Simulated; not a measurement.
The calculation used an electronic-structure code, DFT PBE, scalar-relativistic, plane waves, PAW. Settings: cutoff 420 eV, Γ-centred meshes spaced at most about 0.3 Å⁻¹, and about 0.25 Å⁻¹ or finer for metals (2π included), Gaussian smearing. No spin polarisation.

Each guess is relaxed in cell and atoms at zero pressure, on a coarse mesh first where it starts far from rest and then on a converged one. The steps can't lower the symmetry of the start, but it can rise. Energies are static (0 K, no zero-point motion).

Two unrelaxed guesses for CaGaC4N4:

Guess 1.

```
Ca Ga C N
1.0
     7.44018    0.00000    0.00000
     0.00000    7.44018    0.00000
     0.00000    0.00000    4.10167
Ca Ga C N
1 1 4 4
Cartesian
  0.0000 0.0000 0.0000
  3.7201 3.7201 0.0000
  1.4892 5.9510 0.0000
  5.9510 1.4892 0.0000
  1.4892 1.4892 0.0000
  5.9510 5.9510 0.0000
  2.3165 5.1237 0.0000
  5.1237 2.3165 0.0000
  2.3165 2.3165 0.0000
  5.1237 5.1237 0.0000
```

Guess 2.

```
Ca Ga C N
1.0
     6.09220    0.00000    0.00000
     0.00000    6.09220    0.00000
     0.00000    0.00000    6.09220
Ca Ga C N
1 1 4 4
Direct
  0.50000 0.50000 0.50000
  0.00000 0.00000 0.00000
  0.17968 0.17968 0.17968
  0.17968 0.82032 0.82032
  0.82032 0.17968 0.82032
  0.82032 0.82032 0.17968
  0.29056 0.29056 0.29056
  0.29056 0.70944 0.70944
  0.70944 0.29056 0.70944
  0.70944 0.70944 0.29056
```

Problem. Which guess leads to the lower structure, and by how much?

Solution. Guess 2 ends lower, by 214 meV/atom. Guess 1: P4/mmm at 22.7 Å³/atom → P4/mmm at 24.2 Å³/atom; Guess 2: P-43m at 22.6 Å³/atom → P-43m at 25.5 Å³/atom. The shortest distance is 1.17 Å (C–N) in the end of guess 1 and 1.17 Å (C–N) in the end of guess 2. End of guess 1. Conventional cell: a = 7.938 Å, c = 3.835 Å. Ca is surrounded by 4 C at 2.49 Å; around Ga lie 4 N at 1.95 Å; around C lie 1 N at 1.17 Å and 1 Ca at 2.49 Å; N is surrounded by 1 C at 1.17 Å and 1 Ga at 1.95 Å. End of guess 2. Conventional cell: a = 6.343 Å. Ca has 4 N at 2.35 Å; Ga is surrounded by 4 C at 1.97 Å; C has 1 N at 1.17 Å and 1 Ga at 1.97 Å; N is surrounded by 1 C at 1.17 Å and 1 Ca at 2.35 Å.

Ends held by symmetry can be saddle points. Even the lowest of the cells shown lies +0.15 eV/atom against the elements. In P-43m, P4/mmm an odd number of electrons in the primitive cell allows no gap without spin; a larger cell or a magnetic state could open one. A magnetic state wasn't ruled out in cells without spin, among them P-43m, P4/mmm. Some structure types and database cells were kept out of the candidates from the start, so a known form may be missing.
